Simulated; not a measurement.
## PbSe with iodine replacing Se: Gradients around a point defect

Defect: iodine replacing Se, cell charge +1, 54 atoms; a supercell of PbSe (rock salt type, Fm-3m) built from an entry of the Crystallography Open Database (COD), with the ions relaxed around the defect (PBE).

Space group Fm-3m (No. 225); a = 18.3639 Å.

```
site  Wyckoff  site symmetry       x       y       z
 Pb1      32f            .3m  0.3331  0.8331  0.8331
 Pb2      24e           4m.m  0.5000  0.0000  0.8222
 Pb6      48h           m.m2  0.8322  0.1678  0.0000
Pb27       4a           m-3m  0.0000  0.5000  0.5000
   I       4b           m-3m  0.5000  0.0000  0.0000
Se29      48i           m.m2  0.6661  0.1661  0.0000
Se32      32f            .3m  0.8336  0.1664  0.1664
Se42      24e           4m.m  0.0000  0.5000  0.3364
```

One atom of each set is listed; the run and its k-mesh use a cell of 54 atoms with edges of 12.99, 12.99, 12.99 Å.

All values are calculated (DFT, r2SCAN, plane waves and PAW, scalar-relativistic, 500 eV cutoff, Γ-centred 2×2×2 k-points, Fermi–Dirac smearing 0.01 eV, cell charge +1), not measured.

C_Q = eQV_zz/h, which is 24.18 MHz for Q = 1 b and V_zz = 10²¹ V/m²; η = (V_xx − V_yy)/V_zz.

Moments used: Q(127I) = -688.2 mb. A dash for C_Q marks nuclei without such a moment.

Problem. What gradients do the nuclei at and around the defect feel?

Solution. The run is not spin-polarised.

| site | atoms alike | distance (Å) | to the next image (Å) | V_zz (10²¹ V/m²) | η | C_Q (MHz) |
| --- | --- | --- | --- | --- | --- | --- |
| I | 1 | 0.00 | 12.99 | 0.00 | – | 0 |
| Pb2 | 6 | 3.27 | 10.92 | -0.46 | 0.00 | – |
| Se29 | 12 | 4.31 | 8.67 | 2.46 | 0.18 | – |
| Pb1 | 8 | 5.31 | 9.18 | 0.094 | 0.00 | – |
| Se42 | 6 | 6.18 | 9.66 | 3.35 | 0.00 | – |
| Pb6 | 12 | 6.83 | 6.83 | -1.69 | 0.08 | – |
| Se32 | 8 | 7.50 | 7.50 | -0.51 | 0.00 | – |
| Pb27 | 1 | 9.18 | 9.18 | 0.00 | – | – |

In the pure host every site is cubic and has no gradient, so all of these come from the defect and its images.

The impurity has 6 Pb at 3.27 Å.

The defect repeats with the cell of 54 atoms, so it feels its images. Pb6, Se32 and Pb27 lie about as near to a second image as to the first, so V_zz and η there (zeros too) aren't those beside a lone defect. The relaxation keeps the site symmetry m-3m of the start, so the impurity can't leave its site; a start off the site could end lower. A uniform background compensates the cell's charge. Spin–orbit coupling is left out, which by the program's warning shifts gradients at and beside heavy atoms such as Pb by some per cent, and by up to a factor of two. With a gap of 0.6 eV on this mesh, small gradients can still move by 0.1 × 10²¹ V/m² or more as the k-mesh gets denser.

Hardware: 4 threads of Arm Neoverse N1 (aarch64; 40 cores open to the job, memory cap 10.0 GiB, no GPU), a shared host with a load of 0.8 a core. Wall time 5.8 min, CPU time 22 min, peak memory 7.9 GiB.
